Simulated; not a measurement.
# Formation energy of UAs2-type ThAs2

Computed with an electronic-structure code (plane waves, PAW, 420 eV cutoff): PBE, scalar-relativistic, no spin polarisation, 8×8×4 k-mesh, Gaussian smearing of 0.05 eV. The datasets are the program's generated set soft_2.

The start was a prototype's sites filled with these elements; the Crystallography Open Database holds the compound in this structure.

Symmetry: P4/nmm, No. 129, tetragonal system. Conventional cell: a = 4.128 Å, b = 4.128 Å, c = 8.527 Å, α = 90.00°, β = 90.00°, γ = 90.00°. Around Th (site symmetry 4mm) lie 9 As at 3.00 to 3.16 Å. As (site symmetry 4mm) has 5 Th at 3.00 to 3.06 Å as nearest neighbours. As (site symmetry -4m2) has 4 As at 2.92 Å and 4 Th at 3.16 Å as nearest neighbours. (Shells end 15 % past the nearest neighbour.)

The elements were computed in their standard states with the same datasets, cutoff and functional (metals past bismuth relaxed, though not below 94.5 % of their measured volumes, the rest of the way estimated from pressure and bulk modulus). Total energies depend on the potentials used, so only differences within one code and one set of settings carry meaning.

Energy of the relaxed cell (6 atoms, smearing extrapolated to zero): -45898.156 eV. Elements, in eV/atom: Th -13233.677, As -4856.136.

Task: What is the formation energy?

Result: [-45898.156 − (2 × -13233.677 + 4 × -4856.136)] / 6 = -1.04 eV/atom, or -101 kJ per mole of atoms.

The value is for 0 K, without zero-point energy. A negative value shows stability against the elements alone, not against other compounds or structures.

Spin–orbit coupling, which matters for such heavy elements, is left out.

Wall-clock times with 6 atoms in the input, where recorded: PBE fixed-volume relaxation (7 runs), 17 to 19 s each; PBE single point, 26 s. They ran on 4 threads of Intel Xeon Platinum 8488C (Sapphire Rapids). Launch command: `dft run input.yaml --threads 4 --pin off --max-ram 8192MiB --backend cpu --events-out ev --progress --plain --runs-dir out`. The times give a sense of scale, and aren't a controlled comparison. The hosts were shared, so the times are rough. The program was a development build.
